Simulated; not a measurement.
SiC5: a bulk modulus from differences

The cell was found from a proposed guess, not taken from experiment.

Method: DFT PBE, scalar-relativistic, plane waves, PAW. The final run on the 12-atom cell used 420 eV, a Γ-centred 12×12×4 mesh, 0.10 eV smearing and no spin polarisation.

```cif
data_structure
_symmetry_space_group_name_H-M 'P 1'
_symmetry_Int_Tables_number 1
_cell_length_a 4.6504
_cell_length_b 4.6504
_cell_length_c 7.5295
_cell_angle_alpha 90.000
_cell_angle_beta 90.000
_cell_angle_gamma 120.000
_cell_volume 141.02
loop_
_atom_site_label
_atom_site_type_symbol
_atom_site_fract_x
_atom_site_fract_y
_atom_site_fract_z
_atom_site_occupancy
Si1 Si 0.00000 0.00000 0.75000 1
Si2 Si 0.00000 0.00000 0.25000 1
C1 C 0.61981 0.00000 0.75000 1
C2 C 0.33333 0.66667 0.75000 1
C3 C 0.66667 0.33333 0.75000 1
C4 C 0.00000 0.61981 0.75000 1
C5 C 0.38019 0.38019 0.75000 1
C6 C 0.61981 0.61981 0.25000 1
C7 C 0.66667 0.33333 0.25000 1
C8 C 0.33333 0.66667 0.25000 1
C9 C 0.00000 0.38019 0.25000 1
C10 C 0.38019 0.00000 0.25000 1
```

The cell was set to several volumes, with shape and atoms relaxed at each where symmetry leaves them free. Pressure is positive in compression, and energies count from the lowest row. No row has a gap on its mesh.

| row | V (Å³/atom) | P (GPa) | ΔE (meV/atom) |
| --- | --- | --- | --- |
| 1 | 10.341 | 2.22 | 6.9 |
| 2 | 10.694 | ? | ? |
| 3 | 11.047 | 0.69 | 1.2 |
| 4 | 11.399 | 0.31 | 0.3 |
| 5 | 11.752 | 0.01 | 0.0 |
| 6 | 12.104 | -0.08 | 0.1 |
| 7 | 12.457 | -0.14 | 0.3 |
| 8 | 12.927 | -0.17 | 0.8 |

Problem. Find B = −V·ΔP/ΔV from rows 4 and 6 and from rows 1 and 3, and from the two its slope B′ and its value B0 at zero pressure.

Solution. Rows 4 and 6 give −(11.399 + 12.104)/2 × (-0.08 − (0.31))/(12.104 − 11.399) = 6.5 GPa at a mean pressure of 0.11 GPa. Rows 1 and 3 give −(10.341 + 11.047)/2 × (0.69 − (2.22))/(11.047 − 10.341) = 23.2 GPa at a mean pressure of 1.46 GPa. So B′ = (23.2 − 6.5)/(1.46 − (0.11)) = 12.37 and B0 = 6.5 − 12.37 × (0.11) = 5.1 GPa. A third-order Birch–Murnaghan fit to all the energies gives B0 = 5.5 GPa and B′ = 21.2.

Problem. Estimate the pressure and energy of row 2.

Solution. From row 5, V0 = 11.752 × (1 + (0.01)/5.1) = 11.775 Å³/atom. Murnaghan's form P = (B0/B′)·[(V0/V)^B′ − 1] gives (5.1/12.37) × [(11.775/10.694)^12.37 − 1] = 0.94 GPa; the computed pressure is 1.29 GPa, so the estimate is off by -0.35 GPa. The work of compression from row 3, with the mean of the two pressures, gives ΔE = 1.2 + (0.94 + 0.69)/2 × (11.047 − 10.694)/160.2 × 1000 = 3.0 meV/atom (1 eV/Å³ = 160.2 GPa); the computed value is 3.3 meV/atom.

Weakly bound directions are ill-defined at this level, which has no dispersion term. The zero gap may come from the functional, which often closes small gaps, or the cell may be a true semimetal. All volumes keep the k mesh of the relaxed cell. A later test with randomly moved atoms came back to the same energy, though modes that don't fit the test's cell weren't probed.

Wall-clock times with 12 atoms in the input, where recorded: PBE fixed-volume relaxation (7 runs), 77 s to 2.3 min each; PBE cell relaxation (2 runs), 14 s to 3.2 min each. They ran on one thread of Arm Neoverse V2. Launch command: `dft run input.yaml --threads 1 --pin off --max-ram 2560MiB --backend cpu --events-out ev --progress --plain --runs-dir out`. Each time covers all that its run computed. The hosts were shared, so the times are rough. The program was a development build.
